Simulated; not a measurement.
Below is a relaxed structure of Si₂Sn. The cell was found from a proposed guess, not taken from experiment.

These are results of an electronic-structure code, DFT PBE, scalar-relativistic, plane waves, PAW, not measurements. Cutoff 420 eV, Γ-centred mesh, Gaussian smearing, no spin polarisation.

```
Si Sn
1.0
     4.14871    0.00000    0.00000
    -2.07435    3.59289    0.00000
     0.00000    0.00000   10.17278
Si Sn
4 2
Direct
  0.33333 0.66667 0.53463
  0.66667 0.33333 0.46537
  0.66667 0.33333 0.23313
  0.33333 0.66667 0.76687
  0.00000 0.00000 0.14027
  0.00000 0.00000 0.85973
```

Energies over the elements count from the elements' standard structures at the same level, with no fitted energy shifts. The references include grey tin.

Q: Find its symmetry and describe it.

A: P-3m1 (No. 164), with Si and Sn ordered on diamond sites. Conventional cell: a = 4.149 Å, c = 10.173 Å. Around Si on its first site lie 4 Si at 2.36–2.50 Å; around Si on its second site lie 1 Si at 2.36 Å and 3 Sn at 2.57 Å; Sn has 3 Si at 2.57 Å and 1 Sn at 2.85 Å.

Q: How far does it lie from the elements in energy?

A: +0.13 eV/atom. The separate elements lie lower, so it is unstable against them.

Q: Is it a metal?

A: There is no gap on the 12×12×4 mesh, but valence and conduction bands meet within 0.015 eV, so at this level it has a zero gap rather than a metal's Fermi surface.

The last run used a 12×12×4 mesh (in the run's order of axes) for its 6-atom cell and Gaussian smearing of 0.10 eV. The zero gap may come from the functional, which often closes small gaps. A later test with randomly moved atoms came back to the same energy, though modes that don't fit the test's cell weren't probed.

Timing: of two of the runs behind this (PBE cell relaxation; inputs of 6 atoms), the shorter took 11 s of wall time and the longer 54 s, on one thread of Intel Xeon Platinum 8488C (Sapphire Rapids). Launch command: `dft run input.yaml --threads 1 --pin off --max-ram 2560MiB --backend cpu --events-out ev --progress --plain --runs-dir out`. The hosts were shared, so the times are rough. The program was a development build.
